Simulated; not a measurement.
## What settings do to one calculation: (111) slab of diamond, 16.9 Å thick as cut, ended by OH

unnamed code (PAW, plane waves), atoms fixed. The base input:

```yaml
crystal:
  lattice:
    - [1.776901, -1.776901, 0.000000]
    - [0.000000, 1.776901, -1.776901]
    - [18.721887, 18.721887, 18.721887]
  atoms:
    - { symbol: C, position: [0.999237, 0.019649, 0.762709] }
    - { symbol: C, position: [0.038261, 0.007836, 0.379757] }
    - { symbol: C, position: [0.029542, 0.002843, 0.570320] }
    - { symbol: C, position: [0.016107, 0.017432, 0.237766] }
    - { symbol: C, position: [0.984887, 0.979125, 0.427124] }
    - { symbol: C, position: [0.010890, 0.996612, 0.620585] }
    - { symbol: C, position: [0.328765, 0.676366, 0.256859] }
    - { symbol: C, position: [0.330331, 0.678589, 0.444814] }
    - { symbol: C, position: [0.360215, 0.678872, 0.633485] }
    - { symbol: C, position: [0.333219, 0.674752, 0.302062] }
    - { symbol: C, position: [0.317017, 0.661520, 0.491491] }
    - { symbol: C, position: [0.311131, 0.633395, 0.682991] }
    - { symbol: C, position: [0.659612, 0.303963, 0.317230] }
    - { symbol: C, position: [0.687679, 0.338186, 0.506222] }
    - { symbol: C, position: [0.654472, 0.323528, 0.698165] }
    - { symbol: C, position: [0.654330, 0.346294, 0.365821] }
    - { symbol: C, position: [0.661281, 0.330411, 0.555740] }
    - { symbol: C, position: [0.656573, 0.338509, 0.746351] }
    - { symbol: O, position: [0.974452, 0.979722, 0.803111] }
    - { symbol: O, position: [0.025638, 0.031061, 0.194950] }
    - { symbol: H, position: [0.656406, 0.592551, 0.814603] }
    - { symbol: H, position: [0.338236, 0.417749, 0.183914] }
kpoints:
  mp_grid: { grid: [4, 4, 1] }
hamiltonian:
  xc: pbesol
scf:
  occupations: { method: fermi_dirac, width: 0.01 }
output:
  forces: true
  eigenvalues: true
  stress: true
  populations: true
```

Command:

```sh
dft run in.yaml --threads 8 --pin off --max-ram 13300MiB --runs-dir r --events-out ev --progress --plain
```

It converged in 8 iterations and 0.9 s of wall time on 8 threads of an EPYC 9R45 processor, on a host shared with other runs; peak host memory 0.78 GiB; largest force component 5.33 eV/Å, pressure 6.43 GPa. The cutoff was the default, 420 eV. The base isn't a converged reference: it has few k points, and its atoms are unrelaxed. Each run below changes the keys shown and caps the iterations.

| run | changed | ending | iterations | free energy less the base (meV per atom) | rms change of forces (eV/Å) | change of pressure (GPa) | wall time (s, shared host) |
| --- | --- | --- | --- | --- | --- | --- | --- |
| 1 | initial_magnetization 4, dr2_threshold 1e-05, mixing beta 0.03, max_iter 90 | converged | 25 | 0.0 | 0.000 | 0.00 | 2.9 CPU |
| 2 | mixing beta 0.01, max_iter 60 | converged | 11 | 0.0 | 0.000 | 0.00 | 1 CPU |
| 3 | xc hf, max_iter 50 | converged | 28 | other zero | 1.353 | -1.87 | 24 CPU |
| 4 | max_iter 14, k points the single k point (½, ½, ½) | converged | 9 | -1118.4 | 3.008 | -19.46 | 0.4 CPU |
| 5 | ecutwfc 480 eV, xc pbe0, dr2_threshold 1e-09, max_iter 60 | converged | 20 | other zero | 0.428 | -2.34 | 22 CPU |
| 6 | mixing beta 0.6, max_iter 50 | converged | 8 | 0.0 | 0.000 | 0.00 | 0.7 CPU |
| 7 | max_iter 70, k points the Γ point alone | converged | 13 | 6329.4 | 4.389 | 92.28 | 0.4 CPU |
| 8 | xc_grid 2 (2 is the default), max_iter 70 | converged | 8 | 0.0 | 0.000 | 0.00 | 0.7 CPU |
| 9 | n_extra_bands 1, max_iter 60 | converged | 8 | 0.0 | 0.000 | 0.00 | 0.6 CPU |
| 10 | initial_magnetization 4, max_iter 50 | converged | 16 | 0.0 | 0.000 | 0.00 | 2.1 CPU |

«Other zero»: another functional, charge or dispersion term moves the zero of energy, so the difference says nothing of accuracy.

Runs with exact exchange count the iterations of all their loops.

Question: Which changes leave the result alone, and which of the same physical model moves the forces most?

Answer: The forces move by under 0.002 eV/Å in runs 1, 2, 6, 8, 9, 10. Run 7 (max_iter 70, k points the Γ point alone) moves them most among the runs with the same functional, charge and dispersion term, by 4.389 eV/Å.
